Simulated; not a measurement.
An input (plane waves, PAW) for RuSb in the rocksalt structure that has something wrong with it:

```yaml
crystal:
  lattice:
    - [0.0, 2.6771572185, 2.6771572185]
    - [2.6771572185, 0.0, 2.6771572185]
    - [2.6771572185, 2.6771572185, 0.0]
  atoms:
    - { symbol: Ru, position: [0.5, 0.5, 0.5] }
    - { symbol: Sb, position: [0.0, 0.0, 0.0] }
basis:
  ecutwfc: 500
  ecutrho_ratio: 4
kpoints:
  mp_grid: { grid: [12, 12, 12] }
hamiltonian:
  xc: r2scan
scf:
  occupations: { method: gaussian, width: 0.05 }
  max_iter: 80
output:
  forces: true
  stress: true
magnetization:
  spin_polarized: 2.5
```

Launched as:
```sh
dft run input.yaml --threads 2 --pin off --max-ram 2662MiB --backend cpu --events-out ev --progress --plain --runs-dir out
```

Task: What is wrong with it?

Result: A value of the wrong type. Against the sound input: magnetization.spin_polarized: 2.5 (the cap on iterations is only a precaution).

What the program printed:

```
Error: YAML parse error: error: line 23 column 19: invalid boolean (strict mode expects true/false)
  --> <input>:23:19
   |
```

The input was refused before any iteration. Cost: 0.02 s on 2 threads of Arm Neoverse V2 (shared host), peak memory 0.022 GiB. The run before the change (r²SCAN, 500 eV, 12×12×12 mesh) gave:

| run | P (GPa) | gap on the mesh (eV) | cell moment (μB) | largest force component (eV/Å) |
| --- | --- | --- | --- | --- |
| sound | -0.1 | metal | – | 0.000 |

This is a trial structure; measured cells of the compound in the Crystallography Open Database are in space group Pnma.

Of that run: The cell is a metal with an odd number of electrons, and spin polarisation wasn't tried.
